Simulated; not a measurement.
The guess for Sr2SnO3 was made by a generator: random cell by space group and Wyckoff sites (Cmmm, No. 65). Lengths were set from tabulated atomic sizes, so they are only a guess.

```cif
data_structure
_symmetry_space_group_name_H-M 'Cmmm'
_symmetry_Int_Tables_number 65
_cell_length_a 5.0683
_cell_length_b 6.4575
_cell_length_c 8.3168
_cell_angle_alpha 90.000
_cell_angle_beta 90.000
_cell_angle_gamma 90.000
_cell_volume 272.20
loop_
_atom_site_label
_atom_site_type_symbol
_atom_site_symmetry_multiplicity
_atom_site_Wyckoff_symbol
_atom_site_fract_x
_atom_site_fract_y
_atom_site_fract_z
_atom_site_occupancy
Sr1 Sr 4 l 0.50000 0.00000 0.65928 1
Sn1 Sn 2 a 0.00000 0.00000 0.00000 1
O1 O 4 e 0.25000 0.25000 0.00000 1
O2 O 2 b 0.50000 0.00000 0.00000 1
```

These are results of an electronic-structure code, DFT PBE, scalar-relativistic, plane waves, PAW, not measurements. Cutoff 420 eV, Gaussian smearing, Γ-centred meshes. Cell and atoms relax first on a coarse mesh and then on a finer one. In between, the cell is made exact in the group found at 0.06 Å. In metals the finer mesh still leaves noise of several meV/atom or more. The steps can't lower the symmetry of their start. No spin polarisation.

A guess keeps its type if space group and coordination stay and the shape of the cell changes little (axis ratios within about 15 %, angles within 6°); the volume may change.

**Question.** Will the relaxed cell still be of the starting type?

**Answer.** It doesn't keep its type. The symmetry goes from Cmmm (No. 65) to P4/mmm (No. 123). The volume per atom grows by 29.1 %, from 22.7 to 29.3 Å³. The shortest distance goes from 2.05 Å (Sn–O and O–O) to 2.10 Å (Sr–O). Counting neighbours within 15 % of an atom's shortest distance, the start has O 4, Sn 4, Sr 2 and the end O 4/6, Sn 4, Sr 1. In detail, at the end around Sr lies 1 O at 2.10 Å; Sn has 4 O at 2.29 Å; around O on a site of symmetry mmm lie 2 O at 2.29 Å and 2 Sn at 2.29 Å; 1 more site not described.

```
Sr Sn O
1.0
     4.57578    0.00000    0.00000
     0.00000    4.57578    0.00000
     0.00000    0.00000    8.38920
Sr Sn O
2 1 3
Direct
  0.50000 0.50000 0.74962
  0.50000 0.50000 0.25038
  0.00000 0.00000 0.00000
  0.00000 0.50000 0.00000
  0.50000 0.00000 0.00000
  0.50000 0.50000 0.00000
```

The last run used an 8×8×6 mesh (in the run's order of axes) for its 6-atom cell and Gaussian smearing of 0.10 eV. The end has Cmmm (No. 65) at a tolerance of 0.01 Å; the cell shown is made exact in the group found at 0.05 Å. Symmetry constrained the relaxation, so the result can be a saddle point. Another cell of Sr2SnO3 relaxed alike, in P6/mmm, lies 0.74 eV/atom lower, so this cell isn't the stable form at this level.

In counts of neighbours, a slash parts the counts of unlike sites.

Wall-clock times with 6 atoms in the input, where recorded: PBE single point, 2.1 s; PBE cell relaxation (3 runs), 25 s to 1.7 min each. They ran on one thread of Intel Xeon 6975P-C (Granite Rapids). Launch command: `dft run input.yaml --threads 1 --pin off --max-ram 2560MiB --backend cpu --events-out ev --progress --plain --runs-dir out`. This isn't a like-for-like benchmark. The hosts were shared with other jobs. The program was a development build.
